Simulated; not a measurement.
Two free-standing sheets computed with an electronic-structure code: MgCl2 (1T monolayer, relaxed with r2SCAN, a = 3.640 Å); PbS2 (2H monolayer, relaxed with r2SCAN, a = 3.726 Å). Levels count from the vacuum; they are Kohn-Sham or hybrid levels of free sheets, without interface dipoles, strain from stacking or quasiparticle shifts. The cells were built from prototypes, so some may not be known phases; spin polarisation is off.

```tsv
level	MgCl2 valence top (eV)	MgCl2 conduction bottom (eV)	PbS2 valence top (eV)	PbS2 conduction bottom (eV)
r2SCAN	-8.67	-1.63	-6.82	-6.50
HSE06	-9.23	-1.75	-7.08	-6.35
PBE0	-9.62	-1.42	-7.45	-6.02
```

**Question.** Work out the band offsets of the pair with HSE06.

**Answer.** Valence offset: -7.08 − (-9.23) = 2.15 eV, with PbS2 on top. Conduction offset: |-1.75 − (-6.35)| = 4.60 eV, with PbS2 lower.

**Question.** Which type of alignment is that, and where do carriers collect?

**Answer.** Type I: both edges of PbS2 lie inside the gap of MgCl2, so electrons and holes collect in PbS2. All levels in the table give this type.

**Question.** What is the lattice mismatch?

**Answer.** (3.726 − 3.640)/3.640 = +2.4 %, so a stack forms a moiré pattern or strains both layers.

**Question.** Do the edges of MgCl2 straddle the water redox levels at pH 0, −4.44 and −5.67 eV?

**Answer.** The conduction bottom, -1.75 eV, lies 2.69 eV above H⁺/H₂, and the valence top, -9.23 eV, 3.56 eV below O₂/H₂O: yes, before overpotentials and solvation.

Spin-orbit coupling is left out; in compounds of Pb, Bi, Tl or Hg it can lower a gap by up to about 1 eV, split its edges or invert the bands.

The meshes of the hybrids are coarse, so their gaps aren't converged to the digits shown.

For some runs the program warns that the potential is rough where the density is thin, which bears on empty states near the vacuum.

Run times: 12 timed runs behind this (inputs of 3 atoms) took 4.2 to 41 s of wall time each (median 19 s), on 2 threads of AMD EPYC 7R13 (Zen 3), plus one NVIDIA H100 GPU for 8 of the runs. Among them: PBE band structure (2 runs), 4.2 to 8.1 s each on 2 threads; HSE06 single point (2 runs), 27 to 39 s each on one NVIDIA H100 GPU, with 2 threads. Each time covers all that its run computed. The hosts were shared, and the program was a development build.
